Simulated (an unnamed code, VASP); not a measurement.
**Na2S: VASP beside the unnamed code**

```xyz
3
Lattice="0.0000 3.2554 3.4312 3.2554 0.0000 3.4312 3.2554 3.2554 0.0000" Properties=species:S:1:pos:R:3 pbc="T T T"
S     0.0000    0.0000    0.0000
Na    1.6277    1.6277    1.7156
Na    4.8831    4.8831    5.1468
```

Change from the starting cell: uniaxial_z strain +5.4%.

Alike in both runs: task single point; functional PBE; k mesh 8 × 8 × 8; occupations fermi-dirac, width 0.02 eV; no spin polarisation.

```csv
,VASP,unnamed code
version,VASP 6.6.1,unnamed code
potentials or method,"VASP PAW PBE potentials, release 64 (S, Na_pv)","plane waves, PAW"
plane-wave cutoff (eV),520,420
valence electrons in the cell,20,24
```

|  | VASP | unnamed code | unnamed code less VASP |
| --- | --- | --- | --- |
| gap on the k mesh at the Fermi level (eV) | 2.32 | 2.32 | +0.002 |
| pressure (GPa) | -0.7 | -0.7 | 0.00 |
| largest component of the traceless stress (GPa) | 1.38 | 1.38 | 0.000 |

The two sets of potentials don't hold the same shells in valence.

A k mesh can miss the band edges.

Cost of the runs:

- unnamed code: 1.2 s of wall time on 4 threads (processor not recorded), started by `dft run input.yaml --threads 4 --pin off --max-ram 3686MiB --backend cpu --events-out ev --progress --plain --runs-dir out`.

Each time is that of a single run on a shared host, so it is rough. A run may also have computed things that aren't shown. The unnamed code was a development build.
